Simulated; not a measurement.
# TiCuS2: from the start to rest, part 2 of 2

Aim: in TiCuS2, a known structure type filled with other elements, at an estimated volume, relax cell and atoms, then read levels, charges and fields where it ends.

DFT, PBE, with U_eff = 2.43 eV on Cu d, U_eff = 2.71 eV on Ti d, collinear spin, plane waves, PAW. Relaxing cell and atoms. Earlier steps stand in the parts before.

## Step 3: More of the same log

The log, continued:

```text
SCF iter   5: F=—  HF=-21859.787808 eV  |F-HF|=—  |Δ(HF+E_count)|=   4.17e-4  Δρ=4.13e-4 (↑4.13e-4 ↓2.31e-4)  dr2=4.48e-4  dr2_m=2.86e-5  M=2.000 μB ∫|m|=2.448 μB  β_m=0.73  ethr=3.17e-6  ⟨swp⟩=2.0  Hψ=3159  notcnv=0
SCF iter   6: F=—  HF=-21859.788124 eV  |F-HF|=—  |Δ(HF+E_count)|=   3.16e-4  Δρ=1.95e-4 (↑1.95e-4 ↓1.05e-4)  dr2=4.89e-5  dr2_m=1.15e-5  M=2.000 μB ∫|m|=2.450 μB  β_m=0.86  ethr=5.21e-7  ⟨swp⟩=2.0  Hψ=2729  notcnv=0
SCF iter   7: F=—  HF=-21859.788399 eV  |F-HF|=—  |Δ(HF+E_count)|=   2.74e-4  Δρ=1.27e-4 (↑1.27e-4 ↓4.51e-5)  dr2=3.56e-5  dr2_m=4.21e-6  M=2.000 μB ∫|m|=2.450 μB  β_m=0.93  ethr=5.69e-8  ⟨swp⟩=2.0  Hψ=3285  notcnv=0
SCF iter   8: F=—  HF=-21859.788483 eV  |F-HF|=—  |Δ(HF+E_count)|=   8.42e-5  Δρ=5.70e-5 (↑5.70e-5 ↓4.41e-5)  dr2=1.75e-5  dr2_m=4.02e-7  M=2.000 μB ∫|m|=2.450 μB  β_m=0.97  ethr=4.14e-8  ⟨swp⟩=2.0  Hψ=3247  notcnv=0
iter 9 did not close the SCF: its close was put off for a magnetic moment that had not settled (scf_convergence_deferred on its scf_iter line)
SCF iter   9: F=-21859.788496 eV  HF=-21859.788495 eV  |F-HF|=9.17e-7  |Δ(HF+E_count)|=   1.24e-5  Δρ=1.39e-5 (↑1.39e-5 ↓8.25e-6)  dr2=6.68e-7  dr2_m=5.30e-8  M=2.000 μB ∫|m|=2.449 μB  β_m=0.98  ethr=9.30e-10  ⟨swp⟩=8.9  Hψ=15277  notcnv=0
SCF iter  10: F=-21859.788497 eV  HF=-21859.788497 eV  |F-HF|=4.82e-8  |Δ(HF+E_count)|=   2.19e-6  Δρ=6.11e-6 (↑6.11e-6 ↓4.13e-6)  dr2=1.90e-7  dr2_m=4.06e-9  M=2.000 μB ∫|m|=2.449 μB  ethr=7.77e-10  ⟨swp⟩=6.4  Hψ=13104  notcnv=0
SCF 3 converged in 10 iterations: F = -21859.788497 eV  dr2 = 1.90e-7
relax step   3: F+E_penalty+E_count = -21859.78849736 eV  Δ(F+E_penalty+E_count) = -1.851e-1 eV  max|allowed force component| = 1.722e-1 eV/Å  Δτ_max = 0.0410 Å  P = +0.766 GPa  Ω = 163.126 Å³  energy of the carried Pulay correction = -4.396e-3 eV  (10 SCF iters, dr2 threshold 8.00e-7 eV, accepted)
[... 16 lines left out ...]
relax step   4: F+E_penalty+E_count = -21859.80980556 eV  Δ(F+E_penalty+E_count) = -2.131e-2 eV  max|allowed force component| = 5.647e-3 eV/Å  Δτ_max = 0.0143 Å  P = -0.153 GPa  Ω = 164.335 Å³  energy of the carried Pulay correction = -4.639e-3 eV  (9 SCF iters, dr2 threshold 8.00e-7 eV, accepted)
[... 15 lines left out ...]
relax step   5: F+E_penalty+E_count = -21859.81157604 eV  Δ(F+E_penalty+E_count) = -1.770e-3 eV  max|allowed force component| = 5.474e-3 eV/Å  Δτ_max = 0.0021 Å  P = -0.109 GPa  Ω = 164.000 Å³  energy of the carried Pulay correction = -4.572e-3 eV  (9 SCF iters, dr2 threshold 1.77e-7 eV, accepted)
[... 13 lines left out ...]
relax step   6: F+E_penalty+E_count = -21859.81172754 eV  Δ(F+E_penalty+E_count) = -1.515e-4 eV  max|allowed force component| = 3.194e-3 eV/Å  Δτ_max = 0.0004 Å  P = +0.008 GPa  Ω = 163.718 Å³  energy of the carried Pulay correction = -4.515e-3 eV  (7 SCF iters, dr2 threshold 3.42e-8 eV, accepted)
[... 18 lines left out ...]
relax step   7: F+E_penalty+E_count = -21859.82261994 eV  Δ(F+E_penalty+E_count) = -1.089e-2 eV  max|allowed force component| = 2.155e-3 eV/Å  Δτ_max = 0.0000 Å  P = +0.131 GPa  Ω = 163.718 Å³  stress off target by 3.18e-1 GPa  SCF on the basis re-selected at this cell (its energy is not comparable with the rows above)  (12 SCF iters)
[... 15 lines left out ...]
relax step   8: F+E_penalty+E_count = -21859.82360171 eV  Δ(F+E_penalty+E_count) = -9.818e-4 eV  max|allowed force component| = 2.633e-3 eV/Å  Δτ_max = 0.0007 Å  P = +0.019 GPa  Ω = 163.888 Å³  energy of the carried Pulay correction = -4.837e-5 eV  (8 SCF iters, dr2 threshold 2.53e-7 eV, accepted)
[... 13 lines left out ...]
relax step   9: F+E_penalty+E_count = -21859.82366951 eV  Δ(F+E_penalty+E_count) = -6.780e-5 eV  max|allowed force component| = 3.247e-4 eV/Å  Δτ_max = 0.0003 Å  P = -0.000 GPa  Ω = 163.884 Å³  energy of the carried Pulay correction = -5.301e-5 eV  (8 SCF iters, dr2 threshold 1.14e-8 eV, accepted)
iter 1 solved again at ethr=2.26e-7 eV; its pass at ethr=3.10e-3 eV (dr2=1.95e-4 eV) is discarded
SCF iter   1: F=—  HF=-21859.823201 eV  |F-HF|=—  |Δ(HF+E_count)|=         —  Δρ=6.13e-5 (↑5.88e-5 ↓6.13e-5)  dr2=5.09e-7  dr2_m=7.98e-9  M=2.000 μB ∫|m|=2.466 μB  β_m=0.30  ethr=2.26e-7  ⟨swp⟩=3.0  Hψ=12158  notcnv=0
preconditioner: auto → Resta (q_TF=auto, 2.450 Å⁻¹)  ε∞=10.2  [insulator: Δε(μ)=1.162 eV  Ē_g=7.011 eV  σ=0.100 eV  W_gap=0.99  n_scr=36 (ndim 8)  ℏωp=21.3 eV  f_vac=0.029  D(μ)=0.02/eV (n_scr^D=0)  ε∞_Penn≈10.2]
spin=Collinear: Resta preconditioning applied to the charge; magnetization (m = ρ↑ − ρ↓) channel mixes plain (no charge-response kernel on spin).
SCF iter   2: F=—  HF=-21859.823467 eV  |F-HF|=—  |Δ(HF+E_count)|=   2.67e-4  Δρ=4.31e-5 (↑4.14e-5 ↓4.31e-5)  dr2=2.53e-7  dr2_m=4.03e-9  M=2.000 μB ∫|m|=2.466 μB  β_m=0.64  ethr=5.92e-10  ⟨swp⟩=2.0  Hψ=2989  notcnv=0
SCF iter   3: F=—  HF=-21859.823725 eV  |F-HF|=—  |Δ(HF+E_count)|=   2.57e-4  Δρ=5.77e-6 (↑5.77e-6 ↓5.17e-6)  dr2=1.09e-7  dr2_m=5.27e-10  M=2.000 μB ∫|m|=2.466 μB  β_m=0.47  ethr=2.94e-10  ⟨swp⟩=2.0  Hψ=2792  notcnv=0
SCF iter   4: F=—  HF=-21859.823726 eV  |F-HF|=—  |Δ(HF+E_count)|=   1.00e-6  Δρ=1.01e-6 (↑1.01e-6 ↓6.22e-7)  dr2=2.13e-9  dr2_m=2.03e-10  M=2.000 μB ∫|m|=2.466 μB  β_m=0.54  ethr=1.26e-10  ⟨swp⟩=2.0  Hψ=2624  notcnv=0
SCF iter   5: F=—  HF=-21859.823726 eV  |F-HF|=—  |Δ(HF+E_count)|=   1.16e-9  Δρ=7.06e-7 (↑7.06e-7 ↓2.47e-7)  dr2=5.65e-10  dr2_m=1.64e-10  M=2.000 μB ∫|m|=2.466 μB  β_m=0.77  ethr=2.48e-12  ⟨swp⟩=2.0  Hψ=2679  notcnv=0
SCF iter   6: F=—  HF=-21859.823726 eV  |F-HF|=—  |Δ(HF+E_count)|=   2.87e-9  Δρ=5.67e-7 (↑5.67e-7 ↓1.07e-7)  dr2=2.31e-10  dr2_m=1.16e-10  M=2.000 μB ∫|m|=2.466 μB  β_m=0.89  ethr=1.00e-12  ⟨swp⟩=2.3  Hψ=3016  notcnv=0
SCF iter   7: F=—  HF=-21859.823726 eV  |F-HF|=—  |Δ(HF+E_count)|=   3.87e-9  Δρ=2.97e-7 (↑2.97e-7 ↓2.15e-7)  dr2=1.69e-10  dr2_m=1.69e-11  M=2.000 μB ∫|m|=2.466 μB  β_m=0.94  ethr=1.00e-12  ⟨swp⟩=2.0  Hψ=3250  notcnv=0
SCF iter   8: F=—  HF=-21859.823726 eV  |F-HF|=—  |Δ(HF+E_count)|=  5.38e-10  Δρ=2.22e-7 (↑2.22e-7 ↓1.90e-7)  dr2=2.25e-10  dr2_m=2.54e-12  M=2.000 μB ∫|m|=2.466 μB  β_m=0.97  ethr=1.00e-12  ⟨swp⟩=2.0  Hψ=3060  notcnv=0
SCF iter   9: F=-21859.823726 eV  HF=-21859.823726 eV  |F-HF|=0.00e0  |Δ(HF+E_count)|=  5.09e-11  Δρ=4.43e-8 (↑4.43e-8 ↓2.95e-8)  dr2=8.77e-12  dr2_m=3.37e-13  M=2.000 μB ∫|m|=2.466 μB  ethr=1.00e-12  ⟨swp⟩=4.2  Hψ=8464  notcnv=0
SCF 10 converged in 9 iterations: F = -21859.823726 eV  dr2 = 8.77e-12
relax step  10: F+E_penalty+E_count = -21859.82372584 eV  Δ(F+E_penalty+E_count) = -5.633e-5 eV  max|allowed force component| = 3.590e-4 eV/Å  Δτ_max = 0.0000 Å  P = -0.001 GPa  Ω = 163.884 Å³  stress off target by 2.15e-3 GPa  SCF on the basis re-selected at this cell (its energy is not comparable with the rows above)  (9 SCF iters)
basis re-selected at this cell: Δ(F+E_penalty+E_count) = -5.633e-5 eV, ΔP = -0.001 GPa vs the last step (what re-selecting the basis moved, of the pressure what is left beyond the Pulay correction that the steps carried, after the strain that the cell walked since its last selection, with what the two solves' SCF thresholds leave and, on support functions, any second-order correction that the steps lacked; it is no measure of the basis error at this ecutwfc). This SCF's stress stands 2.15e-3 GPa from its target on what of the cell is left free (relax.cell.stress_tol is 5.00e-2 GPa) and its largest allowed force component is 3.59e-4 eV/Å (relax.f_tol is 1.00e-2 eV/Å): within both
SCF converged after 9 iterations
Magnetization: 2.0000 μB (44.0000 up, 42.0000 down)
Absolute magnetization: 2.4616 μB (∫|ρ↑−ρ↓|, with the PAW one-centre terms)
Spin contamination: 0.0348 ħ² per cell (⟨S²⟩ above its minimum at these occupations)
Per-site moments (μB) at R_I (Å): [(-0.020623777190936644, 0.9677346963919394), (-0.020623777190936266, 0.96773469639194), (0.853602977495936, 0.9904341138627236), (0.8536029774959358, 0.9904341138627231), (-0.034762434177512645, 0.9677346963919397), (-0.034762434177512604, 0.9677346963919403), (-0.03476243417751265, 0.9677346963919394), (-0.03476243417751264, 0.96773469639194)]
Free energy (F): -21859.823726 eV
Harris-Foulkes:  -21859.823726 eV  (|F-HF|=0.00e0)
Internal energy: -21859.822373 eV  (E = F + TS)
E sigma→0 (E₀):  -21859.823050 eV
Entropy (-TS):   -0.001353 eV (-0.169 meV/atom)
Fermi energy:    7.893401 eV
--- Per-component energies (eV) ---
  E_band       = -1485.765792
  E_kinetic    = 1570.688079
  E_local      = -14503.443005  (includes V_loc(G=0)·N_el)
  E_nonlocal   = 931.353755
  E_hartree    = 6328.112153
  E_xc         = -759.351682
  E_vxc        = -820.324003  (∫ρ·V_xc dr)
  E_hubbard    = 3.885889  (on-site DFT+U / exact-exchange correction)
  E_vhub       = -22.878940  (the Hubbard potential's part of the band-sum identity)
  E_paw        = -7840.174121  (= ΣΔE_a)
  E_vpaw       = -1297.387021  (= ΣTr[D̂ρ^β])
  E_aug_tail   = 0.000858  (compensation charges beyond the density's cutoff)
  E_ewald      = -7590.894300
  E_smearing   = -0.001353  (= −TS)
  E_closure    = 0.000000  (closes the sum)
  Σ components = -21859.823726   (vs F -21859.823726, Δ=0.00e0)
--- Forces (eV/Å), atoms counted from 1 ---
  atom   1  Cu    -0.00000000    -0.00000000     0.00000000
  atom   2  Cu    -0.00000000    -0.00000000     0.00000000
  atom   3  Ti    -0.00000000    -0.00000000     0.00000000
  atom   4  Ti    -0.00000000    -0.00000000     0.00000000
  atom   5  S     -0.00035903    -0.00000000     0.00000000
  atom   6  S     -0.00000000     0.00035903    -0.00000000
  atom   7  S      0.00035903    -0.00000000    -0.00000000
  atom   8  S     -0.00000000    -0.00035903     0.00000000
  max |Σ_I F_I| component: 1.71e-16 eV/Å
--- Stress (GPa, compression-positive) ---
       -0.000874      -0.000000      -0.000000
       -0.000000      -0.000874      -0.000000
       -0.000000      -0.000000      -0.002149
  P = ⅓ Tr σ = -0.0013 GPa (-0.013 kbar)
--- Band table (eV; the first three rows and the last of 36) ---
  k-point 0 ↑: bands = ["-103.5232", "-103.5231", "-60.9455", "-60.9453", "-60.9205", "-60.9205", "-60.9204", "-60.9204", "-50.4647", "-50.4631", "-26.8847", "-26.8637", "-26.6525", "-26.6525", "-26.6444", "-26.6444", "-5.8250", "-4.8728", "-4.7499", "-4.7499", "2.2814", "2.9907", "3.0347", "3.2835", "3.2882", "3.7126", "3.7126", "3.7238", "4.1050", "4.1050", "4.6168", "4.6168", "4.9418", "5.1300", "5.3145", "5.3274", "5.4770", "5.6572", "5.6572", "6.3811", "6.3811", "6.4156", "6.7219", "7.3622", "8.6591", "8.6591", "8.6613", "8.7969", "8.8049", "9.8743", "10.4683", "10.4683", "10.9802", "12.7229"]
  k-point 1 ↑: bands = ["-103.5232", "-103.5232", "-60.9455", "-60.9453", "-60.9205", "-60.9205", "-60.9204", "-60.9204", "-50.4646", "-50.4633", "-26.8827", "-26.8657", "-26.6532", "-26.6532", "-26.6436", "-26.6436", "-5.7446", "-4.9764", "-4.7509", "-4.7509", "2.3878", "2.6382", "2.6917", "3.5598", "3.7400", "3.7400", "3.7692", "3.7883", "4.0824", "4.0824", "4.5468", "4.5468", "5.0139", "5.0615", "5.2823", "5.3229", "5.5017", "5.7498", "5.7498", "6.3679", "6.4271", "6.4271", "6.7282", "7.1149", "8.5462", "8.7370", "8.7370", "8.7527", "9.0998", "10.1882", "10.2176", "10.2176", "11.0103", "12.6099"]
  k-point 2 ↑: bands = ["-103.5232", "-103.5232", "-60.9454", "-60.9454", "-60.9205", "-60.9205", "-60.9204", "-60.9204", "-50.4642", "-50.4637", "-26.8774", "-26.8709", "-26.6542", "-26.6542", "-26.6427", "-26.6427", "-5.5252", "-5.2331", "-4.7525", "-4.7525", "2.3740", "2.3856", "2.7917", "3.2116", "3.8023", "3.8023", "4.0237", "4.0237", "4.2416", "4.2731", "4.4566", "4.4566", "4.9698", "5.1104", "5.1845", "5.2840", "5.7578", "5.8666", "5.8666", "6.2271", "6.5327", "6.5327", "6.6651", "6.6733", "8.5245", "8.6259", "8.8761", "8.8761", "9.6856", "9.8270", "9.8270", "10.2459", "11.5175", "12.2331"]
  k-point 17 ↓: bands = ["-103.5532", "-103.5532", "-60.9775", "-60.9775", "-60.9481", "-60.9481", "-60.9481", "-60.9481", "-49.5646", "-49.5641", "-26.4813", "-26.4747", "-25.4966", "-25.4965", "-25.4937", "-25.4936", "-5.2617", "-5.0387", "-5.0355", "-4.9500", "2.5575", "2.6003", "3.0305", "3.1918", "3.3160", "3.6288", "3.7426", "3.8357", "4.0869", "4.0886", "4.2027", "4.4467", "5.0257", "5.0682", "5.3586", "5.4324", "5.7295", "6.0626", "6.2597", "6.5553", "6.8111", "6.8867", "9.3368", "9.3542", "9.6516", "9.7347", "9.9050", "9.9962", "10.5218", "10.6925", "11.1033", "11.2367", "12.0610", "12.2187"]
Occupation matrices written to <dir>
--- Relaxed structure (8 steps of the walk, 8 accepted, 2 SCFs on fresh bases) ---
  F+E_penalty+E_count = -21859.82372584 eV   max|allowed force component| = 3.590e-4 eV/Å   (the final SCF, on the basis selected at the relaxed cell)
  cell:  # Å, volume = 163.8842 Å³
    - [-6.267991506870401e-15, 5.325659219669977, -2.5831392501368507e-7]
    - [5.325659219669977, -6.267991507023041e-15, -2.5831392501683196e-7]
    - [2.6628293295726557, 2.6628293295726557, -5.778169843961909]
  atoms:
    - { symbol: Cu, position: [-2.0598755888702854e-19, -3.0421530350699143e-19, -1.7279580441475612e-26] }
    - { symbol: Cu, position: [0.75, 0.25000000000000006, 0.5] }
    - { symbol: Ti, position: [0.5, 0.5, -6.617444900424222e-24] }
    - { symbol: Ti, position: [0.25000000000000006, 0.75, 0.5] }
    - { symbol: S, position: [0.37499999999999994, 0.36578977608223867, 0.75] }
    - { symbol: S, position: [0.6342102239177612, 0.125, 0.25] }
    - { symbol: S, position: [0.8750000000000004, 0.8842102239177614, 0.7499999999999999] }
    - { symbol: S, position: [0.11578977608223881, 0.625, 0.24999999999999997] }
--- Löwdin populations: 8 sites ---
  site symbol       q [e]    m [muB]
     0     Cu     18.4306    -0.0110
     1     Cu     18.4306    -0.0110
     2     Ti     11.0249     1.1212
     3     Ti     11.0249     1.1212
     4      S      6.6391    -0.0668
     5      S      6.6391    -0.0668
     6      S      6.6391    -0.0668
     7      S      6.6391    -0.0668
  spilling = 0.006194 (of n_electrons = 86.000000)
--- Bader charges: 8 sites ---
  site symbol  charge [e]  shift [e]    m [muB]
     0     Cu      0.4632     0.0009    -0.0154
     1     Cu      0.4632     0.0009    -0.0154
     2     Ti      1.6747     0.0005     0.9927
     3     Ti      1.6747     0.0005     0.9927
     4      S     -1.0690     0.0007     0.0113
     5      S     -1.0689     0.0007     0.0113
     6      S     -1.0690     0.0007     0.0113
     7      S     -1.0690     0.0007     0.0113
  estimated error of the sums over rays = 6.5e-4 e
```

Wall time 2.5 min (2 threads of Intel Xeon 6975P-C (Granite Rapids), shared host); peak memory 0.71 GiB.

Step by step:

| step | energy from step 1 (eV/cell) | largest force component (eV/Å) | pressure (GPa) | volume (Å³) |
| --- | --- | --- | --- | --- |
| 1 | 0.0000 | 2.8470 | 18.45 | 142.79 |
| 2 | -1.7967 | 0.7637 | 4.27 | 157.95 |
| 3 | -1.9818 | 0.1722 | 0.77 | 163.13 |
| 4 | -2.0031 | 0.0056 | -0.15 | 164.34 |
| 5 | -2.0049 | 0.0055 | -0.11 | 164.00 |
| 6 | -2.0050 | 0.0032 | 0.01 | 163.72 |
| 7 | -2.0159 | 0.0022 | 0.13 | 163.72 |
| 8 | -2.0169 | 0.0026 | 0.02 | 163.89 |
| 9 | -2.0169 | 0.0003 | 0.00 | 163.88 |
| 10 | -2.0170 | 0.0004 | 0.00 | 163.88 |

Step 1 is the start. Steps 7, 10 repeat the geometry before on a plane-wave basis chosen anew for that cell, so the energy can jump there without any move; the table keeps such jumps.

| input's cell | before | after | change |
| --- | --- | --- | --- |
| a (Å) | 5.263 | 5.326 | +1.2 % |
| b (Å) | 5.263 | 5.326 | +1.2 % |
| c (Å) | 6.358 | 6.897 | +8.5 % |
| α (°) | 65.55 | 67.29 | +1.74° |
| β (°) | 65.55 | 67.29 | +1.74° |
| volume (Å³/atom) | 17.85 | 20.49 | +14.8 % |

The largest move, 0.17 Å, apart from the change of the cell, is shared by several atoms, S5 among them.

## Step 4: States by energy

States per cell by energy window, from dos.tsv and pdos.tsv (tetrahedra; eV from the Fermi level):

| from | to | total | up | down | Cu d | S p | Ti d |
| --- | --- | --- | --- | --- | --- | --- | --- |
| -5.0 | -4.5 | 4.20 | 1.94 | 2.27 | 0.78 | 2.69 | 0.23 |
| -4.5 | -4.0 | 7.48 | 3.81 | 3.67 | 3.01 | 3.85 | 0.36 |
| -4.0 | -3.5 | 7.30 | 3.94 | 3.35 | 2.32 | 4.07 | 0.73 |
| -3.5 | -3.0 | 1.41 | 0.31 | 1.11 | 0.32 | 0.91 | 0.14 |
| -3.0 | -2.5 | 6.70 | 3.60 | 3.12 | 5.77 | 0.55 | 0.26 |
| -2.5 | -2.0 | 4.82 | 2.51 | 2.31 | 2.90 | 1.12 | 0.63 |
| -2.0 | -1.5 | 4.32 | 2.37 | 1.95 | 2.06 | 1.37 | 0.68 |
| -1.5 | -1.0 | 4.34 | 1.73 | 2.61 | 1.77 | 1.74 | 0.64 |
| -1.0 | -0.5 | 1.81 | 1.81 | 0.00 | 0.29 | 0.53 | 0.89 |
| -0.5 | 0.0 | 0.00 | 0.00 | 0.00 | 0.00 | 0.00 | 0.00 |
| 0.0 | 0.5 | 0.00 | 0.00 | 0.00 | 0.00 | 0.00 | 0.00 |
| 0.5 | 1.0 | 1.91 | 1.90 | 0.01 | 0.03 | 0.13 | 1.59 |
| 1.0 | 1.5 | 3.81 | 2.17 | 1.63 | 0.07 | 0.41 | 2.95 |
| 1.5 | 2.0 | 4.42 | 1.80 | 2.62 | 0.06 | 0.54 | 3.39 |
| 2.0 | 2.5 | 3.69 | 1.48 | 2.21 | 0.04 | 0.54 | 2.65 |

On the mesh the valence top lies at -0.53 eV and the conduction bottom at 0.63 eV on this scale.

## Step 5: Charges and moments

Gathered by element (positive charge: electrons given up): Löwdin charges also hold the electrons that the projection spills.

| element | atoms | Bader charge (e) | Bader volume (Å³) | Löwdin charge (e) | Bader moment, size (μB) |
| --- | --- | --- | --- | --- | --- |
| Cu | 2 | +0.46 | 15.1 | +0.57 | 0.02 |
| Ti | 2 | +1.67 | 12.3 | +0.98 | 0.99 |
| S | 4 | -1.07 | 27.3 | -0.64 | 0.01 |

Löwdin charges rest on a small set of atomic orbitals that misses 0.6 % of the electrons, so they need not add up to the cell's charge and can differ from Bader's even in sign.

Occupation eigenvalues of the Hubbard shells:

| atom | shell | spin | eigenvalues |
| --- | --- | --- | --- |
| Cu1 | d | up | 0.97 0.97 0.98 0.99 0.99 |
| Cu1 | d | down | 0.98 0.98 0.98 0.99 0.99 |
| Cu2 | d | up | 0.97 0.97 0.98 0.99 0.99 |
| Cu2 | d | down | 0.98 0.98 0.98 0.99 0.99 |
| Ti3 | d | up | 0.13 0.18 0.27 0.27 0.96 |
| Ti3 | d | down | 0.06 0.10 0.15 0.20 0.20 |
| Ti4 | d | up | 0.13 0.18 0.27 0.27 0.96 |
| Ti4 | d | down | 0.06 0.10 0.15 0.20 0.20 |

The main site moments: Ti3 up, Ti4 up.

## Step 6: Fields in real space

Maps in the plane spanned by a and b at height 0.000 along c (axes of the input's cell), one cell: a runs left to right (16 points from zero), b bottom to top (16 points), 90° apart. Inside the augmentation spheres the fields are the smooth ones.

Valence density. Ten steps from '0' (0.02 e/Å³) to '9' (70.60 e/Å³), finer at the low end (step k begins (100^(k/10) - 1)/99 of the way up):
```
7520000000000025
3210000000000012
0000000000000000
0000000000000000
0000000000000000
0000000232000000
0000002454200000
0000003555300000
0000002454200000
0000000232000000
0000000000000000
0000000000000000
0000000000000000
3210000000000012
7520000000000025
9730000000000037
```

ELF. Ten even steps from '0' (0.01) to '9' (0.93):
```
7421110000011124
2211221000122112
1112332101244211
1124542111245321
0124420131024321
0012200585002210
0001115545511100
0000138404831000
0001115545511100
0012200585002210
0123420131024421
1123542111245421
1112442101233211
2211221000122112
7421110000011124
9721100000001127
```

Atoms within 0.2 Å of the plane, in fractions of a and b: Cu at (1.00, 1.00), Ti at (0.50, 0.50).

## Step 7: Results

This closing draws on all 2 parts.

| quantity | value |
| --- | --- |
| moves | 7 |
| energy gained | 250.8 meV/atom |
| largest move | 0.17 Å (S) |
| space group (0.01 Å), before / after | I-42d / I-42d |
| cell | a = 5.326 Å, b = 5.326 Å, c = 6.897 Å, α = 67.29°, β = 67.29°, γ = 90.00° |
| volume | 20.49 Å³/atom (+14.8 %) |
| pressure at the end | 0.00 GPa |
| gap (mesh) | 1.16 eV, indirect |
| least direct gap | 1.30 eV |
| gap on the mesh, spin up / down | 1.16 / 1.88 eV |
| Bader charges | Cu +0.46, Ti +1.67, S -1.07 e |
| net moment | 2.00 μB per cell |
| largest moment | 0.99 μB on Ti (Bader basin) |

What this shows: The volume grew by 14.8 %, and the largest move of an atom is 0.17 Å apart from the change of the cell; the energy fell by 250.8 meV per atom. With 8 symmetry operations imposed, the end may be a saddle point towards distortions that break them. The levels show a gap of 1.16 eV, with the least direct gap at 1.30 eV; within 0.7 eV of the edges the states project mainly on S p (36 %), Ti d (33 %) and Cu d (26 %) below and Ti d (81 %) above. The moments, up to 0.99 μB on Ti, are parallel: the net moment is 2.00 μB per cell against 2.46 μB of absolute spin density. Ti loses most charge (+1.67 e on average) and S gains most (-1.07 e).

Keep in mind: one start, so the state may not be the lowest.
